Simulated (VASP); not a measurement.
## Mg2Si: relaxation of the atoms with PBE

Mg2Si, a slab with vacuum:

```
CELL_PARAMETERS angstrom
4.49676 0.00000 0.00000
-2.24838 3.89431 0.00000
0.00000 0.00000 30.52213
ATOMIC_POSITIONS crystal
Mg 0.00000 0.00000 0.22934
Mg 0.33333 0.66667 0.28949
Mg 0.66667 0.33333 0.34963
Mg 0.00000 0.00000 0.40978
Mg 0.33333 0.66667 0.46993
Mg 0.66667 0.33333 0.53007
Mg 0.00000 0.00000 0.59022
Mg 0.33333 0.66667 0.65037
Mg 0.66667 0.33333 0.71051
Mg 0.00000 0.00000 0.77066
Si 0.66667 0.33333 0.25941
Si 0.33333 0.66667 0.37971
Si 0.00000 0.00000 0.50000
Si 0.66667 0.33333 0.62029
Si 0.33333 0.66667 0.74058
```

The cell was built by a generator and needn't be a form met in nature.

- Program: VASP 6.6.1
- Task: relaxation of the atoms
- Functional: PBE
- Potentials or basis: VASP PAW PBE potentials, release 64 (Mg, Si)
- Cutoff: 520 eV
- k mesh: 7 × 7 × 1
- Occupations: gaussian, width 0.03 eV
- Spin: no spin polarisation
- Dipole correction: yes
- Further INCAR settings: ALGO = Normal; EDIFF = 1e-06; IBRION = 2; EDIFFG = -0.01; NSW = 90

```yaml
Energy_gained_by_relaxing: 8.9 meV/atom
Ionic_steps: 17
Largest_force_after_relaxing: 0.006 eV/Å
Band_gap_on_the_k_mesh: 0.47 eV, indirect (least direct gap 1.19 eV)
```

Forces in eV/Å, atoms in the order of the input:
```
Mg   0.000  0.000  0.006
Mg   0.000  0.000  0.002
Mg   0.000  0.000  0.002
Mg   0.000  0.000 -0.006
Mg   0.000  0.000  0.002
Mg   0.000  0.000 -0.002
Mg   0.000  0.000  0.006
Mg   0.000  0.000 -0.002
Mg   0.000  0.000 -0.002
Mg   0.000  0.000 -0.006
Si   0.000  0.000 -0.002
Si   0.000  0.000  0.001
Si   0.000  0.000  0.000
Si   0.000  0.000 -0.001
Si   0.000  0.000  0.002
```

Step by step:
| step | energy change (eV) | largest force (eV/Å) | pressure (GPa) |
| --- | --- | --- | --- |
| 1 | 0.0000 | 0.5606 | -0.52 |
| 2 | -0.0485 | 0.4484 | -0.50 |
| 3 | -0.1160 | 0.1584 | -0.43 |
| 4 | -0.1168 | 0.1698 | -0.42 |
| 5 | -0.1236 | 0.1096 | -0.40 |
| 6 | -0.1292 | 0.0782 | -0.34 |
| 7 | -0.1309 | 0.0318 | -0.33 |
| 8 | -0.1313 | 0.0326 | -0.32 |
| 9 | -0.1316 | 0.0148 | -0.31 |
| 10 | -0.1316 | 0.0229 | -0.31 |
| 11 | -0.1319 | 0.0164 | -0.30 |
| 12 | -0.1323 | 0.0263 | -0.27 |
| 13 | -0.1325 | 0.0203 | -0.26 |
| 14 | -0.1328 | 0.0123 | -0.24 |
| 15 | -0.1327 | 0.0276 | -0.21 |
| 16 | -0.1328 | 0.0106 | -0.23 |
| 17 | -0.1329 | 0.0065 | -0.22 |

Final structure:
```
Mg Si
1.0
     4.49676    0.00000    0.00000
    -2.24838    3.89431    0.00000
     0.00000    0.00000   30.52213
Mg Si
10 5
Direct
  0.00000 0.00000 0.23549
  0.33333 0.66667 0.29015
  0.66667 0.33333 0.34903
  0.00000 0.00000 0.40977
  0.33333 0.66667 0.46994
  0.66667 0.33333 0.53006
  0.00000 0.00000 0.59023
  0.33333 0.66667 0.65097
  0.66667 0.33333 0.70985
  0.00000 0.00000 0.76451
  0.66667 0.33333 0.25734
  0.33333 0.66667 0.37979
  0.00000 0.00000 0.50000
  0.66667 0.33333 0.62021
  0.33333 0.66667 0.74265
```

Levels at points of the mesh, in eV from the valence-band top:
| k point | band 17 | band 18 | band 19 | band 20 | band 21 | band 22 | band 23 | band 24 |
| --- | --- | --- | --- | --- | --- | --- | --- | --- |
| (0.00, 0.00, 0.00) | -0.17 | -0.17 | 0.00 | 0.00 | 1.36 | 1.42 | 1.58 | 1.75 |

Run time: 11 min on 8 MPI ranks on AMD EPYC 7R13 Processor (Zen 3) (shared host), peak memory 0.75 GiB a rank.
